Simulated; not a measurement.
## Energy ranking of In2SnTe2 structures

Theory: DFT PBE, scalar-relativistic, plane waves, PAW. All cells share a 420 eV cutoff and Γ-centred k meshes spaced at most about 0.3 Å⁻¹ (about 0.25 or finer for metals, 2π included). No spin polarisation.

Formation energies are uncorrected and refer to the elements' standard structures at the same level. The references include grey tin.

These are static total energies at zero pressure. Larger cells and other orderings weren't all tried, so the list isn't exhaustive. No dispersion correction is applied, so the spacing and binding between layers, chains or molecules are poorly described (C2/m), and this can change margins and order among such cells. Spin–orbit coupling, which can matter for Te, is left out. The reference form of Te is held partly by dispersion forces, which this level lacks.

Invented guesses were relaxed alike, and ends that match in structure were merged. ΔE counts from the first row. Coordination counts Te atoms around In and Sn (those within 1.25 times the shortest such distance or 1.15 times the sum of covalent radii; a plus sign parts nearer from farther groups; the shortest distance is added where it is long for a bond). The ends were matched against large subsets of the Crystallography Open Database and the Materials Project, so a missing match doesn't prove that a structure is unreported.

```
#           reached from  type and space group  atoms  Å³/atom                      coordination  ΔE (meV/atom)  gap on mesh (eV)  in databases
1   EuMn2P2 type (P-3m1)       P-3m1 (No. 164)      5     34.0                        In 3, Sn 6              0              0.00      no match
2     Na2CN2 type (C2/m)         C2/m (No. 12)      5     31.8                        In 3, Sn 2            124              0.00      no match
3  BaP2Pd2 type (P4/mmm)      P4/mmm (No. 123)      5     31.4  In 4 from 3.4 Å, Sn 8 from 3.5 Å            167              0.00      no match
4            random cell        P6mm (No. 183)      5     32.3             In 2, Sn 6 from 3.6 Å            291              0.00      no match
5            random cell      P4/mmm (No. 123)      5     34.0           In 1, Sn 2+8 from 4.6 Å            351              0.00      no match
```

The lowest: Space group P-3m1 (No. 164), trigonal, a = 4.474 Å, c = 9.810 Å. In is surrounded by 3 Te at 3.18 Å and 3 In at 3.49 Å; Sn is surrounded by 6 Te at 3.19 Å; around Te lie 3 In at 3.18 Å and 3 Sn at 3.19 Å. Its energy over the elements is −0.22 eV/atom. Whether it is stable depends on the other phases of the system, which aren't compared here. An observed structure of this formula, if there is one, may be missing.

```cif
data_structure
_symmetry_space_group_name_H-M 'P-3m1'
_symmetry_Int_Tables_number 164
_cell_length_a 4.4738
_cell_length_b 4.4738
_cell_length_c 9.8098
_cell_angle_alpha 90.000
_cell_angle_beta 90.000
_cell_angle_gamma 120.000
_cell_volume 170.04
loop_
_atom_site_label
_atom_site_type_symbol
_atom_site_symmetry_multiplicity
_atom_site_Wyckoff_symbol
_atom_site_fract_x
_atom_site_fract_y
_atom_site_fract_z
_atom_site_occupancy
In1 In 2 d 0.66667 0.33333 0.61966 1
Sn1 Sn 1 a 0.00000 0.00000 0.00000 1
Te1 Te 2 d 0.66667 0.33333 0.19104 1
```

The second: Space group C2/m (No. 12), monoclinic, a = 6.598 Å, b = 5.478 Å, c = 8.806 Å, β = 91.4°. In is surrounded by 1 Te at 2.89 Å, 1 Sn at 3.06 Å, 2 Te at 3.11 Å, 2 Sn at 3.28 Å and 1 In at 3.59 Å; around Sn lie 2 In at 3.06 Å, 2 Te at 3.26 Å and 4 In at 3.28 Å; around Te lie 1 In at 2.89 Å, 2 In at 3.11 Å and 1 Sn at 3.26 Å. Counting Te atoms around In and Sn, the first has In 3, Sn 6 and the second has In 3, Sn 2. Cells relaxed within their symmetry can be saddle points.

```
In Sn Te
1.0
     3.29884   -2.73901    0.00000
     3.29884    2.73901    0.00000
    -0.21556    0.00000    8.80316
In Sn Te
2 1 2
Cartesian
  2.5818 0.0000 1.6472
  3.8003 0.0000 7.1560
  0.0000 0.0000 0.0000
  1.2087 0.0000 5.8673
  5.1735 0.0000 2.9359
```

Some candidate types were left out of the draw beforehand, so a known form may be missing.
